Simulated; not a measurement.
Computed with an electronic-structure code, DFT PBE, scalar-relativistic, plane waves, PAW. Settings: cutoff 420 eV, Γ-centred meshes spaced at most about 0.3 Å⁻¹, and about 0.25 Å⁻¹ or finer for metals (2π included), Gaussian smearing. Spin is collinear in cells that carry moments; the others ran without spin or lost their moments.

All energies are static (0 K, no zero-point motion).

**Question.** Which of these relaxed structures of Cu3RhN4 is the lowest in energy?
A.
(no moments)
```
CELL_PARAMETERS angstrom
4.50138 0.00000 0.00000
0.00000 4.50138 0.00000
0.00000 0.00000 4.50138
ATOMIC_POSITIONS crystal
Cu 0.50000 0.50000 0.00000
Cu 0.50000 0.00000 0.50000
Cu 0.00000 0.50000 0.50000
Rh 0.00000 0.00000 0.00000
N 0.75805 0.75805 0.24195
N 0.75805 0.24195 0.75805
N 0.24195 0.75805 0.75805
N 0.24195 0.24195 0.24195
```

B.
(no moments)
```
CELL_PARAMETERS angstrom
4.90172 0.00000 0.00000
0.00000 4.90172 0.00000
0.00000 0.00000 7.54580
ATOMIC_POSITIONS crystal
Cu 0.00000 0.50000 0.50741
Cu 0.50000 0.00000 0.49259
Cu 0.50000 0.50000 0.50000
Rh 0.00000 0.00000 0.00000
N 0.38465 0.00000 0.94910
N 0.61535 0.00000 0.94910
N 0.00000 0.61535 0.05090
N 0.00000 0.38465 0.05090
```

C.
(no moments)
```
CELL_PARAMETERS angstrom
-1.86851 3.14130 4.55145
1.86851 -3.14130 4.55145
1.86851 3.14130 -4.55145
ATOMIC_POSITIONS crystal
Cu 0.22658 0.22658 0.00000
Cu 0.77342 0.77342 0.00000
Cu 0.50000 0.50000 0.00000
Rh 0.00000 0.50000 0.50000
N 0.25458 0.16216 0.41674
N 0.74542 0.83784 0.58326
N 0.74542 0.16216 0.90758
N 0.25458 0.83784 0.09242
```

D.
(parallel moments up to 0.5 μB)
```
CELL_PARAMETERS angstrom
5.18494 0.00000 0.00000
-2.59247 4.49029 0.00000
0.00000 0.00000 4.78471
ATOMIC_POSITIONS crystal
Cu 0.33333 0.66667 0.00000
Cu 0.66667 0.33333 0.00000
Cu 0.00000 0.00000 0.50000
Rh 0.00000 0.00000 0.00000
N 0.33333 0.66667 0.38126
N 0.33333 0.66667 0.61874
N 0.66667 0.33333 0.61874
N 0.66667 0.33333 0.38126
```

**Answer.** C. The next of these, B, lies 13 meV/atom higher. Forms: C Immm; B P-4m2; A P-43m; D P6/mmm. Counting N atoms around Cu and Rh (those within 1.25 times the shortest such distance or 1.15 times the sum of covalent radii; a plus sign parts nearer from farther groups; the shortest distance is added where it exceeds 1.18 times the sum of covalent radii; a slash parts the counts of unlike sites): C has Cu 4/4+4 from 2.7 Å, Rh 4; B has Cu 2+2 from 3.5 Å/8+8 from 4.2 Å, Rh 4; A has Cu 4, Rh 4; D has Cu 2/12 from 3.0 Å, Rh 12+12 from 3.5 Å. C holds N–N pairs (shortest 1.21 Å); B holds N–N pairs as short as in free N₂ molecules (shortest 1.13 Å); D holds N–N pairs as short as in free N₂ molecules (shortest 1.14 Å) (bonds between like non-metal atoms; other contacts aren't counted). All come from invented guesses. Even the lowest of the cells shown lies +0.76 eV/atom against the elements.

For metals, differences of a few meV/atom aren't resolved. Weakly bound directions are ill-defined at this level, which has no dispersion term (P-4m2), and this can change margins and order among such cells. The magnetic state reached may not be the lowest. Cells relaxed within their symmetry can be saddle points. Some types were kept out of the candidates beforehand, so the set may lack a known form.
